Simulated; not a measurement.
Ga2SbAs as one 8-atom ordering (Pmn2_1) on the zincblende lattice: a relaxation of cell and atoms in a plane-wave code (PBE). The start is a rough guess from atomic radii.

```yaml
crystal:
  lattice:
    - [4.053987174, 0.0, 0.0]
    - [0.0, 8.1079743479, 0.0]
    - [0.0, 0.0, 5.7332036431]
  atoms:
    - { symbol: As, position: [0.0, 0.375, 0.0] }
    - { symbol: Ga, position: [0.5, 0.375, 0.25] }
    - { symbol: As, position: [0.5, 0.625, 0.5] }
    - { symbol: Ga, position: [0.0, 0.625, 0.75] }
    - { symbol: Sb, position: [0.0, 0.875, 0.0] }
    - { symbol: Ga, position: [0.5, 0.875, 0.25] }
    - { symbol: Sb, position: [0.5, 0.125, 0.5] }
    - { symbol: Ga, position: [0.0, 0.125, 0.75] }
kpoints:
  mp_grid: { grid: [6, 4, 4] }
hamiltonian:
  xc: pbe
scf:
  occupations: { method: fermi_dirac, width: 0.02 }
relax:
  f_tol: 0.005
  cell: {}
```

The trajectory has 7 recorded frames, each with fractional positions and then forces in eV/Å along x, y and z. Some frames, the last among them, repeat a geometry solved again on a basis re-selected at its cell; pressure is positive in compression.

Step 1: energy 0.0 meV/atom from step 1, largest force component 1.177 eV/Å, pressure +9.72 GPa; a = 4.054 Å, b = 8.108 Å, c = 5.733 Å, α = 90.00°, β = 90.00°, γ = 90.00°
```
As 0.0000 0.3750 0.0000     0.000   0.094  -0.073
Ga 0.5000 0.3750 0.2500     0.000   1.177  -0.801
As 0.5000 0.6250 0.5000     0.000  -0.094  -0.073
Ga 0.0000 0.6250 0.7500     0.000  -1.177  -0.801
Sb 0.0000 0.8750 0.0000     0.000  -0.110   0.094
Ga 0.5000 0.8750 0.2500     0.000  -1.167   0.780
Sb 0.5000 0.1250 0.5000     0.000   0.110   0.094
Ga 0.0000 0.1250 0.7500     0.000   1.167   0.780
```

Step 2: energy -128.9 meV/atom from step 1, largest force component 0.177 eV/Å, pressure -0.36 GPa; a = 4.252 Å, b = 8.470 Å, c = 5.979 Å, α = 90.00°, β = 90.00°, γ = 90.00°
```
As 0.0000 0.3855 0.9994     0.000  -0.072  -0.088
Ga 0.5000 0.3899 0.2280     0.000  -0.072   0.162
As 0.5000 0.6145 0.4994     0.000   0.072  -0.088
Ga 0.0000 0.6101 0.7280     0.000   0.072   0.162
Sb 0.0000 0.8639 0.0015     0.000   0.177  -0.040
Ga 0.5000 0.8607 0.2711     0.000   0.115  -0.034
Sb 0.5000 0.1361 0.5015     0.000  -0.177  -0.040
Ga 0.0000 0.1393 0.7711     0.000  -0.115  -0.034
```

Task: Estimate where the relaxation ends.

Result:
Step 3: energy -130.9 meV/atom from step 1, largest force component 0.074 eV/Å, pressure -0.19 GPa; a = 4.231 Å, b = 8.509 Å, c = 5.963 Å, α = 90.00°, β = 90.00°, γ = 90.00°
```
As 0.0000 0.3836 0.0004     0.000   0.016  -0.033
Ga 0.5000 0.3881 0.2352     0.000  -0.055   0.022
As 0.5000 0.6164 0.5004     0.000  -0.016  -0.033
Ga 0.0000 0.6119 0.7352     0.000   0.055   0.022
Sb 0.0000 0.8701 0.9976     0.000  -0.074   0.052
Ga 0.5000 0.8595 0.2668     0.000   0.009  -0.041
Sb 0.5000 0.1299 0.4976     0.000   0.074   0.052
Ga 0.0000 0.1405 0.7668     0.000  -0.009  -0.041
```

Step 4: energy -131.3 meV/atom from step 1, largest force component 0.022 eV/Å, pressure -0.03 GPa; a = 4.237 Å, b = 8.472 Å, c = 5.965 Å, α = 90.00°, β = 90.00°, γ = 90.00°
```
As 0.0000 0.3837 0.9992     0.000  -0.003   0.001
Ga 0.5000 0.3873 0.2339     0.000  -0.014   0.002
As 0.5000 0.6163 0.4992     0.000   0.003   0.001
Ga 0.0000 0.6127 0.7339     0.000   0.014   0.002
Sb 0.0000 0.8690 0.0000     0.000  -0.008  -0.022
Ga 0.5000 0.8606 0.2669     0.000  -0.002   0.018
Sb 0.5000 0.1310 0.5000     0.000   0.008  -0.022
Ga 0.0000 0.1394 0.7669     0.000   0.002   0.018
```

Step 5: energy -131.3 meV/atom from step 1, largest force component 0.006 eV/Å, pressure -0.01 GPa; a = 4.234 Å, b = 8.475 Å, c = 5.964 Å, α = 90.00°, β = 90.00°, γ = 90.00°
```
As 0.0000 0.3837 0.9991     0.000  -0.001   0.002
Ga 0.5000 0.3872 0.2339     0.000  -0.006  -0.001
As 0.5000 0.6163 0.4991     0.000   0.001   0.002
Ga 0.0000 0.6128 0.7339     0.000   0.006  -0.001
Sb 0.0000 0.8689 0.9998     0.000   0.001  -0.005
Ga 0.5000 0.8606 0.2672     0.000   0.000   0.005
Sb 0.5000 0.1311 0.4998     0.000  -0.001  -0.005
Ga 0.0000 0.1394 0.7672     0.000   0.000   0.005
```

Step 6: energy -131.3 meV/atom from step 1, largest force component 0.002 eV/Å, pressure 0.00 GPa; a = 4.234 Å, b = 8.474 Å, c = 5.964 Å, α = 90.00°, β = 90.00°, γ = 90.00°
```
As 0.0000 0.3838 0.9991     0.000   0.002  -0.001
Ga 0.5000 0.3870 0.2339     0.000   0.000   0.001
As 0.5000 0.6162 0.4991     0.000  -0.002  -0.001
Ga 0.0000 0.6130 0.7339     0.000   0.000   0.001
Sb 0.0000 0.8690 0.9997     0.000   0.000   0.000
Ga 0.5000 0.8605 0.2673     0.000   0.000   0.000
Sb 0.5000 0.1310 0.4997     0.000   0.000   0.000
Ga 0.0000 0.1395 0.7673     0.000   0.000   0.000
```

Step 7: energy -132.1 meV/atom from step 1, largest force component 0.002 eV/Å, pressure +0.01 GPa; a = 4.234 Å, b = 8.474 Å, c = 5.964 Å, α = 90.00°, β = 90.00°, γ = 90.00°
```
As 0.0000 0.3838 0.9991     0.000   0.002  -0.001
Ga 0.5000 0.3870 0.2339     0.000   0.000   0.001
As 0.5000 0.6162 0.4991     0.000  -0.002  -0.001
Ga 0.0000 0.6130 0.7339     0.000   0.000   0.001
Sb 0.0000 0.8690 0.9997     0.000   0.000   0.000
Ga 0.5000 0.8605 0.2673     0.000   0.000   0.000
Sb 0.5000 0.1310 0.4997     0.000   0.000   0.000
Ga 0.0000 0.1395 0.7673     0.000   0.000   0.000
```

In 6 steps the volume changed by +13.6 %; between the first SCF and the last, each on a basis chosen for its cell, the energy fell by 132 meV an atom. Final cell: it is orthorhombic, Pmn2_1 (No. 31); conventional cell a = 4.234 Å, b = 8.474 Å, c = 5.964 Å, 26.75 Å³ an atom. As has 4 Ga at 2.49–2.54 Å; Ga has 3 As at 2.50–2.54 Å and 1 Sb at 2.69 Å; Sb has 4 Ga at 2.65–2.69 Å; Ga has 1 As at 2.49 Å and 3 Sb at 2.65–2.68 Å.

Run as `dft run input.yaml --threads 4 --pin off --max-ram 6451MiB --backend cpu --events-out ev --progress --plain --runs-dir out`. Wall time 74 s on 4 threads of Arm Neoverse V2, with other jobs on the host; peak host memory 0.82 GiB.

Simulation only: spin-unpolarised, and no claim that this is the phase found in nature.
